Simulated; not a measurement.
The calculation used DFT PBE, scalar-relativistic, plane waves, PAW. Settings: cutoff 420 eV, Γ-centred meshes spaced at most about 0.3 Å⁻¹, and about 0.25 Å⁻¹ or finer for metals (2π included), Gaussian smearing. Collinear spin in cells that started with moments and kept them past the coarse steps, no spin elsewhere.

All energies are static (0 K, no zero-point motion).

Two relaxed structures of Ti3NO2:

A. (site moments under 0.1 μB) Space group P-6m2 (No. 187), hexagonal, a = 2.857 Å, c = 8.324 Å. Ti on a site of symmetry 3m has 3 N at 2.12 Å, 3 O at 2.20 Å, 1 Ti at 2.65 Å and 7 Ti at 2.84–2.86 Å; Ti on a site of symmetry -6m2 is surrounded by 6 O at 2.15 Å and 8 Ti at 2.84–2.86 Å; N is surrounded by 6 Ti at 2.12 Å; around O lie 6 Ti at 2.15–2.20 Å.

B. (no spin) Space group P-62m (No. 189), hexagonal, a = 4.949 Å, c = 2.769 Å. Around Ti lie 2 N at 2.13 Å, 4 O at 2.17 Å and 8 Ti at 2.77–2.89 Å; around N lie 6 Ti at 2.13 Å; O is surrounded by 6 Ti at 2.17 Å.

Question: Which placement of the atoms is lower in energy, and by how much?

Answer: B is lower, by 11 meV/atom. The two share one framework of sites and differ in which element sits where. A has N and O ordered on tungsten carbide sites, space group P-6m2 (No. 187), 9.8 Å³/atom and no gap on its mesh; B has N and O ordered on tungsten carbide sites, space group P-62m (No. 189), 9.8 Å³/atom and no gap. Counting N or O atoms around Ti (for each partner element, those within 1.25 times its shortest distance or 1.15 times the sum of covalent radii, where it is the nearest in units of that sum or under 1.3), A and B both have Ti 6. Both come from invented guesses. A third cell relaxed alike, in P2_1/m, lies 42 meV/atom below the lower of the two.

The k mesh leaves some 4 meV/atom of noise in the energy of each metallic cell. In P-62m an odd number of electrons in the primitive cell allows no gap without spin; a larger cell or a magnetic state could open one. Cells relaxed within their symmetry can be saddle points.

Run times: 3 of the runs behind this (PBE cell relaxation; inputs of 6 to 12 atoms) took 34 s to 3.6 min of wall time each, on one thread of Intel Xeon 6975P-C (Granite Rapids). Launch command: `dft run input.yaml --threads 1 --pin off --max-ram 2560MiB --backend cpu --events-out ev --progress --plain --runs-dir out`. The hosts were shared with other jobs. The program was a development build.
